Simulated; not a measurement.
The computed numbers are results of PBEsol, scalar-relativistic (no spin polarisation) in a plane-wave PAW code at 600 eV, Γ-centred 8×8×6 mesh, 0.05 eV Gaussian smearing; PAW files: the program's generated set soft_2.

A compound XAlGe has these computed properties.

| Quantity | Value |
| --- | --- |
| Space group | P-6m2 (No. 187) |
| Conventional cell | a = 4.363 Å, b = 4.363 Å, c = 5.330 Å, α = 90.00°, β = 90.00°, γ = 120.00° |
| Volume | 29.29 Å³/atom |
| Band gap | zero (metallic) |
| Density of states at the Fermi level | 0.64 states/(eV·atom) |
| Formation energy from the elements (0 K, uncorrected) | -0.37 eV/atom |
| Bulk modulus (Birch–Murnaghan) | 46 GPa |
| Pressure derivative B0′ | 4.7 |

Sites: Al on 1f, X on 1a, Ge on 1d.

Task: Which element is X?
A. Th
B. Ra
C. Fr
D. Ac

Result: B. X is Ra, so the compound is RaAlGe.

The cell came from substitution into a structure type; whether the compound takes it is for experiment to say.

For elements this heavy, spin–orbit coupling would shift levels and gaps; it isn't included here. The cell is a metal with an odd number of electrons, and spin polarisation wasn't tried.

Wall time of the runs with 3 atoms in the input, where recorded: PBEsol fixed-volume relaxation (4 runs), 12 to 22 s each; PBEsol single point, 24 s. They ran on 4 threads (processor not recorded). The times give a sense of scale, and aren't a controlled comparison. The program was a development build.
